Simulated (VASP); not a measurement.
Crystal: LuP.

```xyz
2
Lattice="3.3928 0.0000 0.0000 0.0000 3.3928 0.0000 0.0000 0.0000 3.3928" Properties=species:S:1:pos:R:3 pbc="T T T"
Lu    0.0000    0.0000    0.0000
P     1.6964    1.6964    1.6964
```

The cell was built by a generator and needn't be a form met in nature.

Base run:

- Program: VASP 6.6.1
- Functional: PBE
- Potentials or basis: VASP PAW PBE potentials, release 64 (Lu, P)
- Cutoff: 520 eV
- k mesh: 6 × 6 × 6
- Occupations: fermi-dirac, width 0.02 eV
- Spin: no spin polarisation

Its results: band gap on the k mesh none (metal or under the smearing width); pressure 1.1 GPa.

Q: The run is repeated on the same cell with these changes: functional from PBE to HSE06; k mesh from 6 × 6 × 6 to 4 × 4 × 4. What comes out?

A: Band gap on the k mesh none (metal or under the smearing width); pressure 1.7 GPa.

Several settings changed at once, so the effect can't be laid on one alone.

Caveats: some runs use coarse meshes; the PAW data sets were made with another functional, which shifts forces and pressure a little (some runs).

Wall times with 2 atoms in the input: PBE single point, 8.9 s; HSE06 single point, 7.2 min. They ran on one MPI rank of Intel Xeon 6975P-C (Granite Rapids). Launch command: `mpirun -np 1 vasp_std > vasp.out`. This isn't a like-for-like benchmark. The hosts were shared with other jobs, which can slow a run.
